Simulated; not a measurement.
The system is MgSe.

```
CELL_PARAMETERS angstrom
4.49026 0.00000 0.00000
-2.24513 3.88868 0.00000
0.00000 0.00000 2.75881
ATOMIC_POSITIONS crystal
Mg 0.00000 0.00000 0.00000
Se 0.66667 0.33333 0.50000
```

The cell was built by a generator and needn't be a form met in nature.

```yaml
Program: an electronic-structure code
Task: relaxation of cell and atoms
Functional: PBE0
Potentials_or_basis: built-in PAW
Cutoff: "420 eV (not typed: the program's choice for these potentials)"
k_mesh: 4 × 4 × 5
Occupations: fermi-dirac, width 0.05 eV
Spin: no spin polarisation
```

At the start: volume 24.09 Å³/atom.

Q: How do energy, volume and symmetry change on relaxing?

A: It ends after 12 steps and the volume is 21.51 Å³/atom (-10.7 %); space group P-6m2 (No. 187, to 0.05 Å).

The path:
```tsv
step	energy change (eV)	largest force (eV/Å)	volume (Å³)
1	0.0000	0.0000	48.17
2	-0.3330	0.0000	48.43
3	-0.5425	0.0000	45.10
4	-0.9529	0.0000	44.04
5	-1.2913	0.0000	42.65
6	-1.4123	0.0000	41.80
7	-1.4221	0.0000	42.67
8	-1.4223	0.0000	42.80
9	-1.4332	0.0000	42.80
10	-1.4340	0.0000	42.99
11	-1.4340	0.0000	43.02
12	-1.4340	0.0000	43.02
```

Final structure:
```cif
data_structure
_symmetry_space_group_name_H-M 'P 1'
_symmetry_Int_Tables_number 1
_cell_length_a 3.7867
_cell_length_b 3.7867
_cell_length_c 3.4639
_cell_angle_alpha 90.000
_cell_angle_beta 90.000
_cell_angle_gamma 120.000
_cell_volume 43.02
loop_
_atom_site_label
_atom_site_type_symbol
_atom_site_fract_x
_atom_site_fract_y
_atom_site_fract_z
_atom_site_occupancy
Mg1 Mg 0.00000 0.00000 0.00000 1
Se1 Se 0.66667 0.33333 0.50000 1
```

Caveat: the k mesh is coarse (spacing up to 0.46 Å⁻¹), so the values aren't converged, least of all with exact exchange; the plane-wave basis is chosen anew once the cell has moved, so the energies of steps on either side of that aren't comparable; the PAW data sets come from PBE, with cores solved anew for the run's functional, which leaves a small shift of forces and pressure.

The PBE0 cell relaxation behind this (2 atoms in its input) took 2.3 min of wall time on one NVIDIA H100 GPU, with 2 threads of AMD EPYC 7R13 (Zen 3). The host was shared with other jobs. The program was a development build.
